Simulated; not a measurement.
# Zincblende alloy of GaN and AlN (16 of 32 Ga sites exchanged), 64 atoms

PAW, plane waves. PBEsol relaxation of volume and atoms (shape held) at the single k point (¼, ¼, ¼) without its symmetry partners; single points on the relaxed atoms at the Γ point alone, onto which points of the small cell's zone fold. Arrangement: quasirandom. No spin–orbit coupling unless named.

Relaxed structure:

```
Al Ga N
1.0
     8.87475    0.00000    0.00000
     0.00000    8.87475    0.00000
     0.00000    0.00000    8.87475
Al Ga N
16 16 32
Direct
  0.99863 0.99879 0.00121
  0.50155 0.50072 0.49845
  0.24970 0.75013 0.00188
  0.75070 0.25028 0.49898
  0.75015 0.75043 0.00073
  0.24823 0.99802 0.24787
  0.24947 0.50127 0.24975
  0.75155 0.99837 0.24903
  0.75023 0.99938 0.75060
  0.74977 0.50052 0.25009
  0.74977 0.49992 0.74883
  0.99882 0.24859 0.24946
  0.99725 0.24886 0.74973
  0.99927 0.75025 0.24753
  0.49994 0.74892 0.24892
  0.50170 0.74884 0.75044
  0.99844 0.00074 0.49776
  0.99910 0.50091 0.00165
  0.99812 0.49840 0.49793
  0.50109 0.99660 0.00101
  0.50170 0.99905 0.49866
  0.50121 0.50286 0.00106
  0.24782 0.24915 0.00169
  0.24925 0.25034 0.49802
  0.25115 0.74934 0.49706
  0.75238 0.24912 0.00018
  0.74880 0.74888 0.49860
  0.24915 0.99867 0.75100
  0.25055 0.50050 0.75032
  0.99829 0.75045 0.75195
  0.50114 0.25054 0.25103
  0.50237 0.25045 0.74876
  0.12061 0.12119 0.12803
  0.12207 0.12754 0.62704
  0.12806 0.62812 0.12784
  0.12353 0.62524 0.62389
  0.62817 0.12187 0.12745
  0.63176 0.12440 0.62417
  0.62916 0.62875 0.12851
  0.62226 0.62174 0.62727
  0.37270 0.37819 0.12729
  0.37821 0.37784 0.62097
  0.37239 0.87125 0.12824
  0.37838 0.87167 0.62733
  0.87496 0.37516 0.13126
  0.87169 0.37205 0.62751
  0.87481 0.87468 0.12444
  0.87184 0.87718 0.62639
  0.37159 0.12065 0.37130
  0.37627 0.12505 0.87568
  0.37912 0.62123 0.37124
  0.37476 0.63169 0.87591
  0.87098 0.12798 0.37113
  0.87816 0.12064 0.87267
  0.87519 0.62557 0.36861
  0.86828 0.62423 0.87560
  0.12433 0.37466 0.36766
  0.12087 0.37219 0.87210
  0.12383 0.87443 0.36910
  0.12459 0.87441 0.88230
  0.62892 0.37846 0.37832
  0.62836 0.37798 0.87389
  0.62512 0.87420 0.36781
  0.62871 0.87146 0.87207
```

What are the mean bond lengths by pair (pairs within 1.2 times the sum of covalent radii, less contacts 15 % beyond the pair's median; cation–cation pairs of compounds aside; long ionic contacts are cut short by that bound)?

Al–N 1.897 ± 0.005 Å (standard deviation, 64 bonds); Ga–N 1.947 ± 0.006 Å (standard deviation, 64 bonds).

What gap lies between the top filled and the lowest empty level in the single points?

HSE06 4.15 eV (120 s on 7 threads of Neoverse-V2).
